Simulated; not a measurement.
Method: DFT PBE, scalar-relativistic, plane waves, PAW. All cells share a 420 eV cutoff and Γ-centred k meshes spaced at most about 0.3 Å⁻¹ (about 0.25 or finer for metals, 2π included). No spin polarisation.

These are static total energies at zero pressure.

Compare these two cells of Si₂BiTe₅, each relaxed at this level.

A.

```
CELL_PARAMETERS angstrom
-4.63037 4.63037 3.17859
4.63037 -4.63037 3.17859
4.63037 4.63037 -3.17859
ATOMIC_POSITIONS crystal
Si 0.75000 0.25000 0.50000
Si 0.25000 0.75000 0.50000
Bi 0.50000 0.50000 0.00000
Te 0.36380 0.82244 0.18624
Te 0.63620 0.17756 0.81376
Te 0.82244 0.63620 0.45864
Te 0.17756 0.36380 0.54136
Te 0.00000 0.00000 0.00000
```

B.

```
CELL_PARAMETERS angstrom
5.37087 0.00000 0.00000
0.00000 5.37087 0.00000
0.00000 0.00000 8.14348
ATOMIC_POSITIONS crystal
Si 0.00000 0.00000 0.27221
Si 0.00000 0.00000 0.97623
Bi 0.50000 0.50000 0.58785
Te 0.50000 0.00000 0.35912
Te 0.00000 0.50000 0.35912
Te 0.50000 0.00000 0.88277
Te 0.00000 0.50000 0.88277
Te 0.00000 0.00000 0.62801
```

Question: Which would you expect to be lower, and how large is the difference?

Answer: A is lower, by 85 meV/atom. A has space group I4/m (No. 87), 34.1 Å³/atom and no gap on its mesh; B has space group P4mm (No. 99), 29.4 Å³/atom and no gap. Counting Te atoms around Bi and Si (those within 1.25 times the shortest such distance or 1.15 times the sum of covalent radii; a plus sign parts nearer from farther groups), A has Si 4, Bi 6 and B has Si 5, Bi 4+8. B holds Si–Si pairs (shortest 2.41 Å); in A the shortest Si–Si distance is 3.18 Å. The lower one is the more open, so pressure narrows the difference. Even the lower one lies +0.12 eV/atom against the reference forms of the elements (uncorrected), so neither is stable at this level. Both come from invented guesses. The lowest form computed isn't among them: it has space group P3m1 (No. 156), 29.8 Å³/atom and lies 94 meV/atom below the best shown.

These runs have no spin–orbit coupling, which can matter for Bi and Te. In I4/m, P4mm an odd number of electrons in the primitive cell allows no gap without spin; a larger cell or a magnetic state could open one. Cells relaxed within their symmetry can be saddle points. Some types were kept out of the candidates beforehand, so the set may lack a known form.

The preference for A probably comes from silicon's local bonding. Its four Te neighbours suit tetrahedral sp³ bonds, while Bi has the six-fold surroundings familiar from bismuth tellurides. In B, silicon keeps a Si–Si bond of ordinary length but has five Te neighbours, too many for normal two-electron bonds, and the surroundings of Bi are far less even. The Si–Si bond evidently doesn't make up for this.

Neither arrangement balances its charges. With tetravalent Si, trivalent Bi and telluride ions, A has an electron left over, whereas the Si–Si bond in B leaves it an electron short. The missing gaps thus fit the composition as well as the symmetry.

Openness itself isn't what stabilises A, since the P3m1 form is both denser and lower in energy. Because bismuth telluride is a stable compound, measuring against competing tellurides instead of the elements would probably make both cells look less favourable still.
